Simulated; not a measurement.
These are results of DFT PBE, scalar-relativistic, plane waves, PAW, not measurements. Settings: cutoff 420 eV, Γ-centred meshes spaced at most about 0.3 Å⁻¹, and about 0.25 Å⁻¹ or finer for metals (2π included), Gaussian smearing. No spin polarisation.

All energies are static (0 K, no zero-point motion).

Problem. Which of these relaxed structures of Rb2Se3I is the lowest in energy?
A.

Space group Cm (No. 8). a = 11.469 Å, b = 4.660 Å, c = 10.149 Å, α = 90.00°, β = 104.47°, γ = 90.00°
| atom | site | symmetry | x | y | z |
| --- | --- | --- | --- | --- | --- |
| Rb | 2a | m | 0.4119 | 0.5000 | 0.2969 |
| Rb | 2a | m | 0.0472 | 0.0000 | 0.8345 |
| Se | 2a | m | 0.2038 | 0.5000 | 0.5458 |
| Se | 2a | m | 0.4871 | 0.0000 | 0.5715 |
| Se | 2a | m | 0.2751 | 0.0000 | 0.6371 |
| I | 2a | m | 0.0748 | 0.5000 | 0.1142 |

B.

Space group Cmmm (No. 65). a = 9.573 Å, b = 10.645 Å, c = 5.077 Å, α = 90.00°, β = 90.00°, γ = 90.00°
| atom | site | symmetry | x | y | z |
| --- | --- | --- | --- | --- | --- |
| Rb | 4f | ..2/m | 0.2500 | 0.2500 | 0.5000 |
| Se | 4g | 2mm | 0.3768 | 0.0000 | 0.0000 |
| Se | 2c | mmm | 0.5000 | 0.0000 | 0.5000 |
| I | 2d | mmm | 0.0000 | 0.0000 | 0.5000 |

C.

Space group P-3m1 (No. 164). a = 5.438 Å, b = 5.438 Å, c = 10.377 Å, α = 90.00°, β = 90.00°, γ = 120.00°
| atom | site | symmetry | x | y | z |
| --- | --- | --- | --- | --- | --- |
| Rb | 2d | 3m. | 0.3333 | 0.6667 | 0.2973 |
| Se | 3e | .2/m. | 0.5000 | 0.0000 | 0.0000 |
| I | 1b | -3m. | 0.0000 | 0.0000 | 0.5000 |

D.

Space group Pmm2 (No. 25). a = 4.852 Å, b = 4.876 Å, c = 10.506 Å, α = 90.00°, β = 90.00°, γ = 90.00°
```json
{"atom": "Rb", "site": "1a", "symmetry": "mm2", "x": "0.0000", "y": "0.0000", "z": "0.0486"}
{"atom": "Rb", "site": "1b", "symmetry": "mm2", "x": "0.0000", "y": "0.5000", "z": "0.4901"}
{"atom": "Se", "site": "1d", "symmetry": "mm2", "x": "0.5000", "y": "0.5000", "z": "0.8219"}
{"atom": "Se", "site": "1d", "symmetry": "mm2", "x": "0.5000", "y": "0.5000", "z": "0.0432"}
{"atom": "Se", "site": "1c", "symmetry": "mm2", "x": "0.5000", "y": "0.0000", "z": "0.7488"}
{"atom": "I", "site": "1c", "symmetry": "mm2", "x": "0.5000", "y": "0.0000", "z": "0.3474"}
```

Solution. A. The next of these, C, lies 22 meV/atom higher. Counting I or Se atoms around Rb (for each partner element, those within 1.25 times its shortest distance or 1.15 times the sum of covalent radii, where it is the nearest in units of that sum or under 1.3; a plus sign parts groups by distance over the sum of covalent radii; a slash parts the counts of unlike sites): A has Rb 8; C has Rb 6; D has Rb 12/4+6+2; B has Rb 8. A holds Se–Se nets (shortest 2.56 Å); D holds Se–Se chains (shortest 2.32 Å); B holds Se–Se pairs (shortest 2.36 Å) (bonds between like non-metal atoms; other contacts aren't counted). All come from invented guesses. The lowest form computed isn't among them: it has space group C2 (No. 5), 46.0 Å³/atom and lies 35 meV/atom below the best shown.

For metals, differences of a few meV/atom aren't resolved. These runs have no spin–orbit coupling, which can matter for I. In Cm, P-3m1, Pmm2, Cmmm an odd number of electrons in the primitive cell allows no gap without spin; a larger cell or a magnetic state could open one. A magnetic state wasn't ruled out in cells without spin, among them Cm, P-3m1, Pmm2, Cmmm. Cells relaxed within their symmetry can be saddle points. Some types were kept out of the candidates beforehand, so the set may lack a known form.
